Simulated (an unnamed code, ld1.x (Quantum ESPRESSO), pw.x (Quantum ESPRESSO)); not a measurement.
# Equation-of-state test of one TM potential (Hf (Z = 72))

| Quantity | Value |
| --- | --- |
| Element | Hf |
| Generator | ld1.x (Quantum ESPRESSO) 7.5 |
| Type | norm-conserving Troullier–Martins (Kleinman–Bylander form) |
| Functional | PBE |
| Relativity | scalar-relativistic |
| Frozen core | [Xe] 4f14 |
| Valence charge | 4 |
| Reference configuration | 5d2 6s2 6p0 |
| Partial waves | 6p (bound, empty): rc 4.20 bohr; 5d (bound): rc 2.10 bohr; 6s (bound): rc 2.15 bohr |
| Local potential | the s channel |
| Core correction | none |

Atomic tests: cutoffs needed: 25 Ry and 35 Ry (the cutoffs (Ry, on a coarse ladder) from which the occupation-weighted sum of valence levels, in a spherical-Bessel basis at the reference potential, stays within 10 and 1 mRy of its value at 400 Ry); ghost test: no extra level below or beside the all-electron valence levels (p, d, s, f tested) (spherical-Bessel basis up to 400 Ry, 20 bohr box); largest excitation error: +276 meV (all-electron minus pseudo) for 5d1 6s0 6p0, out of 7 test configurations.

Crystal test: fcc Hf in pw.x 7.5, no spin, 13³ k-points, Fermi–Dirac smearing 0.01 Ry, cutoffs 45/180 Ry. The reference is all-electron LAPW (unnamed code) with the same functional, mesh and smearing; V0 and B0 come from Birch–Murnaghan fits to the pressures at five volumes. Errors are pseudo minus all-electron; Δ is the rms difference of the E(V) curves that follow from these fits, minima aligned, over ±6 % about the mean V0. Mesh and smearing are coarse, so the numbers serve the comparison and aren't converged zero-temperature values; the lattice is a test structure that the element need not adopt.

All-electron: a0 = 4.490 Å (V0 = 22.63 Å³/atom), B0 = 101.6 GPa.

Problem. How far does the potential miss the all-electron equation of state?

Solution. mean pressure error (GPa): +2.73; a0 (Å): 4.531; a0 error (%): +0.91; B0 error (%): -5.0; Δ (meV/atom): 13.4. The largest radius (4.20 bohr) exceeds half the bond length (3.00 bohr), so the spheres overlap, which is one possible source of error among others. This is a poor potential for the solid. The logarithmic derivative shows an extra or strongly shifted pseudo pole above the reference energy (s near 1.34 Ry).

```
V (Å³/atom)  P all-electron (GPa)  P pseudo (GPa)
     21.547                  5.40            8.33
     22.114                  2.43            5.26
     22.681                 -0.23            2.50
     23.248                 -2.62            0.02
     23.815                 -4.76           -2.22
```

Problem. At the middle volume, how do free energy and pressure move when the wave cutoff is lowered (ecutrho kept at four times it)?

Solution.

```tsv
cutoff (Ry)	shift of F (meV/atom)	shift of P (GPa)
20	+278.3	-6.47
27	+29.8	-1.13
36	+4.8	+0.17
```

Input at the middle volume:

```
&control
  calculation='scf', prefix='x', pseudo_dir='./', outdir='./tmp', tstress=.true., disk_io='low'
/
&system
  ibrav=0, nat=1, ntyp=1, ecutwfc=45, ecutrho=180, nbnd=9,
  occupations='smearing', smearing='fd', degauss=0.01
/
&electrons
  conv_thr=1e-09, mixing_beta=0.4, electron_maxstep=70
/
ATOMIC_SPECIES
Hf 1.0 Hf.UPF
CELL_PARAMETERS angstrom
  0.00000000 2.24669474 2.24669474
  2.24669474 0.00000000 2.24669474
  2.24669474 2.24669474 0.00000000
ATOMIC_POSITIONS crystal
Hf 0.0000 0.0000 0.0000
K_POINTS automatic
13 13 13 0 0 0
```

```bash
pw.x < Hf.scf.in > Hf.scf.out
```

Lines of the output:

```
Message from routine setup:
     using ibrav=0 with symmetry is DISCOURAGED, use correct ibrav instead
     lattice parameter (alat)  =       6.0042  a.u.
     unit-cell volume          =     153.0590 (a.u.)^3
     number of electrons       =         4.00
     number of Kohn-Sham states=            9
     kinetic-energy cutoff     =      45.0000  Ry
     charge density cutoff     =     180.0000  Ry
     scf convergence threshold =      1.0E-09
     Exchange-correlation= PBE
     number of k points=    84  Fermi-Dirac smearing, width (Ry)=  0.0100
     iteration #  1     ecut=    45.00 Ry     beta= 0.40
     total energy              =      -6.04958778 Ry
     estimated scf accuracy    <       0.01400998 Ry
     iteration #  2     ecut=    45.00 Ry     beta= 0.40
     total energy              =      -6.04914733 Ry
     estimated scf accuracy    <       0.00381146 Ry
     iteration #  3     ecut=    45.00 Ry     beta= 0.40
     total energy              =      -6.04954673 Ry
     estimated scf accuracy    <       0.00004575 Ry
     iteration #  4     ecut=    45.00 Ry     beta= 0.40
     total energy              =      -6.04955908 Ry
     estimated scf accuracy    <       0.00000702 Ry
     iteration #  5     ecut=    45.00 Ry     beta= 0.40
     total energy              =      -6.04956031 Ry
     estimated scf accuracy    <       0.00000092 Ry
     iteration #  6     ecut=    45.00 Ry     beta= 0.40
     total energy              =      -6.04956041 Ry
     estimated scf accuracy    <       0.00000003 Ry
     iteration #  7     ecut=    45.00 Ry     beta= 0.40
     total energy              =      -6.04956042 Ry
     estimated scf accuracy    <          3.1E-09 Ry
     iteration #  8     ecut=    45.00 Ry     beta= 0.40
     the Fermi energy is     8.6677 ev
!    total energy              =      -6.04956042 Ry
     estimated scf accuracy    <          1.2E-11 Ry
     smearing contrib. (-TS)   =      -0.00654452 Ry
     The total energy is F=E-TS. E is the sum of the following terms:
     one-electron contribution =       4.70368017 Ry
     hartree contribution      =       0.01071039 Ry
     xc contribution           =      -2.11821041 Ry
     ewald contribution        =      -8.63919605 Ry
     convergence has been achieved in   8 iterations
          total   stress  (Ry/bohr**3)                   (kbar)     P=       25.05
```

The 8 pw.x runs together took about 39 s on one core of a shared server CPU.
